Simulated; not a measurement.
Theory: DFT PBE, scalar-relativistic, plane waves, PAW. All cells share a 420 eV cutoff and Γ-centred k meshes spaced at most about 0.3 Å⁻¹ (2π included). No spin polarisation.

The zero of energy is the elements' standard structures at the same level (N₂ as a molecule); no fitted shifts are applied.

Temperature and zero-point effects are left out. Only the structures computed here compete, so a lower one can exist. Kohn–Sham gaps at this level usually fall short of measured ones.

A search for ScAl3N4 gave 11 distinct relaxed structures. Coordination counts N atoms around Al and Sc (those within 1.25 times the shortest such distance or 1.15 times the sum of covalent radii, 1.27 where that leaves under three; a plus sign parts nearer from farther groups). Cells relaxed within their symmetry can be saddle points.

Task: What is the best candidate for ScAl3N4?

Result: The one with Sc and Al ordered on wurtzite sites, space group Pmn2_1 (No. 31), reached from: a cell proposed by chemical analogy. It has a = 6.483 Å, b = 5.610 Å, c = 5.065 Å, 11.5 Å³/atom, a gap of 3.68 eV on the mesh. Sc is surrounded by 4 N at 2.08–2.17 Å, 1 N at 2.90 Å and 12 Al at 3.11–3.25 Å; Al on a site of symmetry m is surrounded by 4 N at 1.89–1.94 Å, 4 Sc at 3.12–3.24 Å, 8 Al at 3.14–3.32 Å and 1 N at 3.16 Å; Al on a site of symmetry 1 is surrounded by 4 N at 1.90–1.95 Å, 4 Sc at 3.11–3.25 Å, 7 Al at 3.12–3.25 Å and 1 N at 3.16 Å; around N on a site of symmetry m lie 3 Al at 1.91 Å and 1 Sc at 2.09 Å; 2 more sites not described. Its energy over the elements is −1.400 eV/atom. It lies below the elements, which doesn't yet make it stable against other compounds or structures. An observed structure of this formula, if there is one, may be missing.

```xyz
16
Lattice="6.4832 0.0000 0.0000 0.0000 5.6099 0.0000 0.0000 0.0000 5.0647" Properties=species:S:1:pos:R:3 pbc="T T T"
Sc    0.0000    4.6931    5.0182
Sc    3.2416    0.9168    2.4859
Al    0.0000    1.0029    2.5571
Al    3.2416    4.6070    0.0248
Al    1.6227    1.8949    0.0228
Al    4.8643    3.7150    2.5552
Al    1.6189    3.7150    2.5552
Al    4.8605    1.8949    0.0228
N     0.0000    1.0975    4.4636
N     0.0000    4.7201    2.1203
N     1.5179    1.9298    1.9254
N     4.9652    1.9298    1.9254
N     3.2416    4.5124    1.9312
N     3.2416    0.8898    4.6526
N     4.7595    3.6802    4.4577
N     1.7236    3.6802    4.4577
```

Task: How much higher is the P3m1 structure with 11.1 Å³/atom and coordination Sc 3+3, Al 4 (reached from: a cell proposed by chemical analogy)?

Result: 19 meV/atom. Its gap on the mesh is 3.03 eV.

Task: How much higher is the P3m1 structure with 11.6 Å³/atom and coordination Sc 4, Al 4 (reached from: Sc and Al ordered on wurtzite sites)?

Result: 34 meV/atom. Its gap on the mesh is 3.05 eV.
